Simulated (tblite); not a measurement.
# How the settings of tblite move a run on NaI

Simulated with tblite 0.8.0. This is a test of settings. The cell was built from a prototype and was relaxed with r2SCAN in plane waves (unnamed code). Not every such cell is a known phase. All runs are without spin polarisation.

The symmetry is Fm-3m (No. 225, cubic); a = 6.459 Å in the conventional setting, 33.69 Å³ an atom. Na is surrounded by 6 I at 3.23 Å; I is surrounded by 6 Na at 3.23 Å.

The base run uses GFN1-xTB on a cluster of 64 atoms.

```python
import json
from ase import Atoms
from ase.build import make_supercell
from ase.units import Bohr, GPa, Hartree
from tblite.interface import Calculator

atoms = Atoms(['Na', 'I'],
              cell=[[0.0, 3.22972056, 3.22972056], [3.22972056, 0.0, 3.22972056], [3.22972056, 3.22972056, 0.0]],
              scaled_positions=[[0.0, 0.0, 0.0], [0.5, 0.5, 0.5]],
              pbc=True)
cluster = make_supercell(atoms, [[-2, 2, 2], [2, -2, 2], [2, 2, -2]])
calc = Calculator('GFN1-xTB', cluster.numbers, cluster.positions / Bohr, lattice=cluster.cell[:] / Bohr, periodic=cluster.pbc)
calc.set('temperature', 0.02 / Hartree)
calc.set('max-iter', 150)
res = calc.singlepoint()
levels = res.get('orbital-energies') * Hartree
nv = round(res.get('orbital-occupations').sum() / 2)
cells = len(cluster) // len(atoms)
out = {'energy_per_cell': res.get('energy') * Hartree / cells, 'homo': levels[nv - 1], 'lumo': levels[nv],
       'stress': (-res.get('virial') * Hartree / cluster.get_volume() / GPa).tolist(), 'charges': res.get('charges')[:len(atoms)].tolist(), 'electrons': 2 * nv / cells}
json.dump(out, open('results.json', 'w'))
for key, value in out.items():
    print(key, value)
```

Command: `python run.py`. It took 3 s on 1 thread of Arm Neoverse V1 (shared host), peak memory 0.12 GiB.

It converged with a gap of 2.03 eV and a pressure of 0.25 GPa (positive in compression). xTB was fitted to molecules, so gaps, charges and pressures of solids can be far off.

Each further run moved one setting: temperature (electronic temperature in eV); accuracy (scale of the thresholds); cluster (size of the cluster in conventional cells). Changes are from the base run, which isn't itself converged in every setting; energies of another Hamiltonian, functional, basis or charge aren't compared, and those at a high electronic temperature are mostly its entropy term.

| setting | how it ended | gap change (eV) | energy change (meV/atom) | pressure change (GPa) | time (s) |
| --- | --- | --- | --- | --- | --- |
| temperature = 0.001 | converged | 0.00 | 0.0 | 0.00 | 3 |
| accuracy = 10.0 | converged | 0.00 | 0.0 | 0.00 | 3 |
| temperature = 0.1 | converged | 0.00 | 0.0 | 0.00 | 3 |
| accuracy = 1000.0 (poor on purpose) | converged | -0.01 | 0.1 | 0.01 | 1.9 |
| cluster = 1x1x1 (poor on purpose) | converged | -0.14 | 142.9 | 1.69 | 0.91 |

temperature = 0.001 changes nothing that matters here. accuracy = 10.0 changes nothing that matters here. temperature = 0.1 changes nothing that matters here. accuracy = 1000.0 changes nothing that matters here.

No spin-orbit coupling is included; it can move band edges with weight on the heavy atoms by tenths of an eV.
